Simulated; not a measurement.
# Two states of VO

```yaml
crystal:
  lattice:
    - [2.14755, 2.14755, 0.00000]
    - [-2.14755, 2.14755, 0.00000]
    - [0.00000, 0.00000, 4.29510]
  atoms:
    - { symbol: V, position: [0.00000, 0.00000, 0.00000] }
    - { symbol: V, position: [0.50000, 0.50000, 0.50000] }
    - { symbol: O, position: [0.00000, 0.00000, 0.50000] }
    - { symbol: O, position: [0.50000, 0.50000, 0.00000] }
```

The numbers come from plane-wave PAW DFT: PBE, with U_eff = 5.97 eV on V d (all-electron-ortho-atomic projectors), 420 eV, 6×6×4 (shifted by 0.5, 0.5, 0 steps) k points, fermi-dirac occupations (width 0.1 eV). Nothing was relaxed.

State A: V1 up, V2 up (collinear spin). State B: V1 up, V2 down (collinear spin).

**Question.** Which state is lower, and how do they differ?

**Answer.** State B is lower by 96.5 meV an atom at zero smearing.

| state | free energy (meV/atom) | largest moment in a small sphere (μB) | net moment (μB/cell) | gap on mesh (eV) | pressure (GPa) | largest force (eV/Å) |
| --- | --- | --- | --- | --- | --- | --- |
| A | 96.5 | 2.30 | 6.00 | 3.16 | 27.8 | 0.00 |
| B | 0.0 | 2.26 | 0.00 | 3.93 | 22.9 | 0.00 |

Origin: a known structure type with other elements, at an estimated volume, so it need not be a known compound. Caveats: atoms or cell far from equilibrium; the mesh misses a band edge that the path finds; an odd or shifted mesh can miss the band edges, so this level's true gap may be smaller.

Of two timed runs behind this (inputs of 4 atoms), the shorter took 23 s of wall time and the longer 24 s, on one thread (processor not recorded). The program was a development build.
